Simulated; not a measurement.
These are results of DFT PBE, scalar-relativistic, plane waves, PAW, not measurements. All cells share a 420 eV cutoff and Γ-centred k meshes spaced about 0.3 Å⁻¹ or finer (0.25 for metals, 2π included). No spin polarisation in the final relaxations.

All energies are static (0 K, no zero-point motion). All come from trial cells, and lower structures may exist.

Problem. These unrelaxed guesses for Ta4Ge are each relaxed within their symmetry. Order them by the energy at which they end, lowest first.
A.

```cif
data_structure
_symmetry_space_group_name_H-M 'I4/m'
_symmetry_Int_Tables_number 87
_cell_length_a 7.1600
_cell_length_b 7.1600
_cell_length_c 3.2000
_cell_angle_alpha 90.000
_cell_angle_beta 90.000
_cell_angle_gamma 90.000
_cell_volume 164.05
loop_
_atom_site_label
_atom_site_type_symbol
_atom_site_symmetry_multiplicity
_atom_site_Wyckoff_symbol
_atom_site_fract_x
_atom_site_fract_y
_atom_site_fract_z
_atom_site_occupancy
Ta1 Ta 8 h 0.80000 0.60000 0.00000 1
Ge1 Ge 2 a 0.00000 0.00000 0.00000 1
```

B.

```cif
data_structure
_symmetry_space_group_name_H-M 'I4/mmm'
_symmetry_Int_Tables_number 139
_cell_length_a 3.2000
_cell_length_b 3.2000
_cell_length_c 16.0000
_cell_angle_alpha 90.000
_cell_angle_beta 90.000
_cell_angle_gamma 90.000
_cell_volume 163.84
loop_
_atom_site_label
_atom_site_type_symbol
_atom_site_symmetry_multiplicity
_atom_site_Wyckoff_symbol
_atom_site_fract_x
_atom_site_fract_y
_atom_site_fract_z
_atom_site_occupancy
Ta1 Ta 4 e 0.00000 0.00000 0.20000 1
Ta2 Ta 4 e 0.00000 0.00000 0.40000 1
Ge1 Ge 2 a 0.00000 0.00000 0.00000 1
```

C.

```cif
data_structure
_symmetry_space_group_name_H-M 'R-3m:H'
_symmetry_Int_Tables_number 166
_cell_length_a 4.5300
_cell_length_b 4.5300
_cell_length_c 13.8600
_cell_angle_alpha 90.000
_cell_angle_beta 90.000
_cell_angle_gamma 120.000
_cell_volume 246.31
loop_
_atom_site_label
_atom_site_type_symbol
_atom_site_symmetry_multiplicity
_atom_site_Wyckoff_symbol
_atom_site_fract_x
_atom_site_fract_y
_atom_site_fract_z
_atom_site_occupancy
Ta1 Ta 6 c 0.66667 0.33333 0.73333 1
Ta2 Ta 6 c 0.00000 0.00000 0.80000 1
Ge1 Ge 3 a 0.00000 0.00000 0.00000 1
```

Solution. B (ends in I4/mmm, 0 meV/atom), A (ends in I4/m, 86 meV/atom), C (ends in R-3m, 176 meV/atom).

Spin–orbit coupling, which can matter for Ta, is left out. Cells relaxed within their symmetry can be saddle points. Some types were kept out of the candidates beforehand, so the set may lack a known form.

Timing: 6 of the runs behind this (PBE cell relaxation; inputs of 5 atoms) took 40 s to 6.8 min of wall time each (median 2.6 min), on one thread of AMD EPYC 7R43 (Zen 3). Launch command: `dft run input.yaml --threads 1 --pin off --max-ram 2560MiB --backend cpu --events-out ev --progress --plain --runs-dir out`. The hosts were shared, and the program was a development build.
